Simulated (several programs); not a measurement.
**SiSiHF (chair-type functionalised monolayer) from semi-empirical methods to plane-wave DFT**

SiSiHF (chair-type functionalised monolayer), relaxed with r2SCAN in the unnamed code, was computed with several methods. The sheet's in-plane cell has a = 3.893 Å, b = 3.893 Å (γ = 120.0°), and its outermost atoms lie 3.81 Å apart along the normal. Around Si lie 1 H at 1.49 Å and 3 Si at 2.36 Å; around Si lie 1 F at 1.60 Å and 3 Si at 2.36 Å; around H lie 1 Si at 1.49 Å; around F lie 1 Si at 1.60 Å. The structure was generated, not taken from experiment, and needn't be the ground state; spin polarisation is off.

```
CELL_PARAMETERS angstrom
3.89330 0.00000 0.00000
-1.94665 3.37170 0.00000
0.00000 0.00000 31.05160
ATOMIC_POSITIONS crystal
Si 0.33333 0.66667 0.33357
Si 0.66667 0.33333 0.31069
H 0.33333 0.66667 0.38169
F 0.66667 0.33333 0.25902
```
Two periodic directions, a and b.

Gaps and times are for a single point on this cell. Times are rough, from shared hosts (Arm Neoverse V2; Intel Xeon Platinum 8259CL CPU @ 2.50GHz), and each method has its own mesh and cell size. PM6 (MOPAC), PM7 (MOPAC), GFN1-xTB (tblite), GFN2-xTB (tblite) treat a cluster of cells at its zone centre, which samples few k points: where these miss a band edge, the gap comes out too large for that reason alone. Gaps from k meshes are read at a limited set of points (mesh, symmetry points, PBE's band edges), so each method's own least gap may be somewhat smaller. xTB and the PM methods were fitted mostly to molecules, and can miss a solid's gap by electronvolts. Minimal bases can be far off for gaps. Times of the plane-wave rungs are withheld (a dash), since they come from other jobs, hosts and meshes; the meshes of hybrids and Hartree-Fock don't converge their gaps to the digits shown. GLLB-SC's gap includes the derivative discontinuity. d marks a direct gap, i an indirect one (no mark: not told apart).

```tsv
method	kind	gap (eV)	atoms computed	processor time
GFN1-xTB (tblite)	tight binding	1.08	cluster	–
GFN2-xTB (tblite)	tight binding	1.79	cluster	–
PM7 (MOPAC)	semi-empirical	7.77	cluster	–
light PBE (260 eV, its own mesh)	light plane-wave	1.63 d	4	2.9 s
PM6 (MOPAC)	semi-empirical	4.93	cluster	–
PBE/single zeta (GPAW)	small basis	1.89 d	4	–
PBE	semilocal	1.64 d	4	–
LDA	semilocal	1.55 d	4	–
r2SCAN	semilocal	1.90 d	4	–
GLLB-SC (GPAW)	model potential	2.83	4	–
PBE0	hybrid	3.15 d	4	–
HSE06	hybrid	2.46 d	4	–
r2SCANh	hybrid	2.43 d	4	–
Hartree-Fock	exact exchange	7.78 d	4	–
```

Against HSE06 (2.46 eV) the nearest gap at the points sampled is that of r2SCANh (-0.03 eV) and the farthest that of Hartree-Fock (+5.32 eV). HSE06 is only a yardstick of convenience, and nearness to it can be luck.
